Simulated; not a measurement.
F started in the widest void in wurtzite ZnO, 97 atoms, charge +1

All numbers below come from an electronic-structure code, DFT, PBEsol, PAW, plane waves.

Command:

```sh
dft run in.yaml --threads 8 --pin off --max-ram 118750MiB --runs-dir r --events-out ev --progress --plain --backend cuda --devices 0, --max-vram 170GiB
```

The input less its lattice and atoms (starting moments on atoms near the defect: 2 μB in all):

```yaml
crystal:
  symmetry: { detect: false }
kpoints:
  mp_grid: { grid: [1, 1, 1], shift: [0.25, 0.25, 0.25] }
hamiltonian:
  xc: pbesol
total_charge: 1
magnetization:
  spin_polarized: true
scf:
  occupations: { method: fermi_dirac, width: 0.01 }
relax:
  f_tol: 0.03
  max_steps: 80
  escape_saddle: false
  adjacent_minimum: "off"
output:
  forces: true
  eigenvalues: true
  populations: true
  charged_corrections: { epsilon: 8.3 }
```

Start:

```
Zn O F
1.0
     9.68977    0.00000    0.00000
     0.00000   11.18878    0.00000
     0.00000    0.00000   10.42904
Zn O F
48 48 1
Cartesian
  1.6096 0.9143 2.5752
  1.6249 0.9214 7.8214
  0.0076 3.7361 2.5955
  9.6786 3.7271 7.8419
  4.8399 0.9809 2.5949
  4.8814 0.9245 7.7995
  3.2530 3.7357 2.5868
  3.2376 3.7297 7.8235
  1.6201 6.5204 2.6240
  1.6018 6.5316 7.8123
  0.0130 9.2954 2.6422
  0.0320 9.3124 7.8045
  8.0678 0.9359 2.5896
  8.0723 0.9248 7.7979
  6.4458 3.7410 2.5841
  6.4455 3.7216 7.8160
  4.8239 6.5365 2.5613
  4.8344 6.5397 7.8145
  3.2679 9.3198 2.6079
  3.2284 9.3088 7.8180
  8.0669 6.5124 2.5772
  8.0459 6.5456 7.8279
  6.4443 9.3057 2.5926
  6.4477 9.3092 7.7919
  9.6729 1.8376 5.1831
  9.6865 1.8642 10.4252
  3.2287 1.8594 5.2052
  3.2446 1.8750 0.0084
  1.5748 4.6386 5.1848
  1.6054 4.6641 0.0003
  9.6872 7.4514 5.2153
  9.6873 7.4657 0.0002
  6.4648 1.8267 5.2042
  6.4514 1.9090 0.0123
  4.8419 4.6723 5.1980
  4.8615 4.6284 0.0083
  3.2124 7.4657 5.2012
  3.2520 7.4523 10.4228
  1.6390 10.2214 5.2130
  1.6340 10.2435 10.4274
  8.0891 4.6527 5.1824
  8.0702 4.6333 0.0131
  6.4552 7.4452 5.1783
  6.4243 7.4937 10.4065
  4.8377 10.2566 5.2030
  4.8610 10.2334 10.4226
  8.0985 10.2375 5.2111
  8.0615 10.2431 10.4154
  9.6893 1.8805 1.9871
  0.0175 1.8784 7.1802
  3.2378 1.8421 1.9569
  3.2352 1.8639 7.1793
  1.6107 4.6122 1.9768
  1.6034 4.6725 7.1543
  9.6864 7.4649 1.9575
  9.6725 7.4648 7.1954
  6.4171 1.8739 2.0003
  6.4620 1.8669 7.2021
  4.8798 4.6365 1.9654
  4.8257 4.7109 7.1850
  3.2212 7.4742 1.9607
  3.2435 7.4838 7.1825
  1.6128 10.2858 1.9561
  1.5869 10.2588 7.1853
  8.0744 4.6502 1.9477
  8.0729 4.6389 7.1904
  6.4528 7.4669 1.9656
  6.4548 7.4432 7.1885
  4.8367 10.2631 1.9472
  4.8440 10.2670 7.1977
  8.0623 10.2641 1.9886
  8.1007 10.2627 7.1890
  1.5879 0.9510 4.5889
  1.5983 0.9148 9.8166
  0.0012 3.7385 4.5811
  0.0034 3.7124 9.7907
  4.8442 0.9356 4.5825
  4.8423 0.9293 9.8055
  3.2645 3.7226 4.5583
  3.2330 3.7081 9.7534
  1.5766 6.5180 4.5885
  1.6349 6.5415 9.7829
  9.6747 9.3063 4.5873
  9.6690 9.3078 9.7774
  8.0983 0.9200 4.5822
  8.1069 0.9456 9.7877
  6.4987 3.7390 4.5788
  6.4730 3.7544 9.8092
  4.8502 6.5533 4.5535
  4.8517 6.5136 9.7795
  3.2548 9.3560 4.5536
  3.2155 9.3381 9.7548
  8.0820 6.5453 4.5863
  8.0846 6.4734 9.7924
  6.4701 9.3208 4.5982
  6.4594 9.3824 9.7487
  6.4822 5.5931 6.2024
```

Steps:

| step | energy less the first (eV) | largest force component (eV/Å) |
| --- | --- | --- |
| start | 0.000 | 2.636 |
| 1 | -1.088 | 1.297 |
| 2 | -1.631 | 0.619 |
| 3 | -1.699 | 0.219 |
| 4 | -1.719 | 0.043 |
| 5 | -1.720 | 0.005 |

End:

```xyz
97
Lattice="9.6898 0.0000 0.0000 0.0000 11.1888 0.0000 0.0000 0.0000 10.4290" Properties=species:S:1:pos:R:3 pbc="T T T"
Zn    1.6123    0.9284    2.6217
Zn    1.6088    0.8778    7.8372
Zn    9.6710    3.7378    2.6096
Zn    0.0709    3.6747    7.8760
Zn    4.8495    0.9298    2.6158
Zn    4.8376    0.9649    7.8173
Zn    3.2445    3.7377    2.6096
Zn    3.1548    3.6707    7.8758
Zn    1.6131    6.5403    2.6031
Zn    1.6143    6.5186    7.7912
Zn    0.0009    9.3150    2.6042
Zn    9.6698    9.3075    7.8081
Zn    8.0639    0.9310    2.6157
Zn    8.0734    0.9683    7.8180
Zn    6.4572    3.7193    2.5520
Zn    6.4599    3.7821    7.7722
Zn    4.8364    6.5312    2.5424
Zn    4.8934    6.5017    7.7613
Zn    3.2247    9.3134    2.6029
Zn    3.2462    9.3062    7.8069
Zn    8.0783    6.5307    2.5458
Zn    8.0333    6.5022    7.7661
Zn    6.4584    9.3041    2.5965
Zn    6.4594    9.4346    7.8645
Zn    9.6864    1.8745    5.2170
Zn    0.0086    1.8479    0.0283
Zn    3.2387    1.8743    5.2181
Zn    3.2244    1.8477    0.0287
Zn    1.6178    4.6604    5.2056
Zn    1.6171    4.6798    0.0380
Zn    0.0114    7.4694    5.1949
Zn    9.6889    7.4533   10.3889
Zn    6.4604    1.8447    5.2010
Zn    6.4605    1.8694   10.4013
Zn    4.8630    4.6734    5.2152
Zn    4.8415    4.6592   10.3761
Zn    3.2254    7.4662    5.1964
Zn    3.2362    7.4529   10.3853
Zn    1.6200   10.2715    5.2171
Zn    1.6183   10.2349    0.0015
Zn    8.0572    4.6694    5.2115
Zn    8.0805    4.6590   10.3771
Zn    6.4628    7.4399    5.2115
Zn    6.4619    7.4736   10.3660
Zn    4.8518   10.2383    5.2121
Zn    4.8331   10.2699    0.0158
Zn    8.0761   10.2406    5.2132
Zn    8.0924   10.2703    0.0153
O     9.6879    1.8618    1.9996
O     0.0273    1.8359    7.1925
O     3.2302    1.8615    2.0000
O     3.1966    1.8311    7.1930
O     1.6149    4.6661    2.0068
O     1.6161    4.6548    7.1802
O     0.0189    7.4708    1.9299
O     9.6809    7.4492    7.1741
O     6.4586    1.8381    1.9419
O     6.4558    1.8826    7.1822
O     4.8427    4.6589    1.9278
O     4.7170    4.5833    7.2925
O     3.2126    7.4699    1.9267
O     3.2427    7.4472    7.1746
O     1.6162   10.2591    1.9756
O     1.6154   10.2192    7.1902
O     8.0772    4.6593    1.9279
O     8.2019    4.5840    7.2903
O     6.4616    7.4622    1.9183
O     6.4622    7.6215    7.2899
O     4.8417   10.2528    1.9879
O     4.8299   10.2948    7.1865
O     8.0791   10.2549    1.9879
O     8.0912   10.2984    7.1872
O     1.6159    0.9446    4.5932
O     1.6145    0.9143    9.8116
O     9.6802    3.7349    4.5856
O     0.0309    3.7081    9.8464
O     4.8345    0.9117    4.5881
O     4.8350    0.9383    9.7934
O     3.2415    3.7346    4.5867
O     3.1998    3.7071    9.8465
O     1.6160    6.5250    4.5754
O     1.6164    6.5179    9.7700
O     0.0143    9.3421    4.5783
O     9.6874    9.3274    9.7845
O     8.0848    0.9153    4.5882
O     8.0842    0.9400    9.7937
O     6.4588    3.6340    4.4855
O     6.4601    3.7267    9.7726
O     4.7712    6.5722    4.4763
O     4.8480    6.5258    9.7643
O     3.2216    9.3369    4.5776
O     3.2361    9.3271    9.7835
O     8.1525    6.5720    4.4792
O     8.0756    6.5265    9.7655
O     6.4635    9.3100    4.5770
O     6.4616    9.3712    9.8366
F     6.4608    5.5990    6.0500
```

The run converged.

Time: 12 s of wall time on one NVIDIA GB200 with 8 processor threads, on a host shared with other runs; peak host memory 2.2 GiB.

**Question.** How much energy did the relaxation gain, and which atom moved most?

**Answer.** 1.72 eV in 5 steps, from a start with small random displacements (neighbours that lie too close to an added atom are first pushed off); atom 68 (O) moved 0.21 Å, the median atom 0.04 Å (drift of the whole cell removed).

The moment started at 2 μB and ended at 0.0 μB; no other spin state is shown. The program warned that the state may not be the lowest. The one k point has no symmetry partners, which can distort the end along one axis.
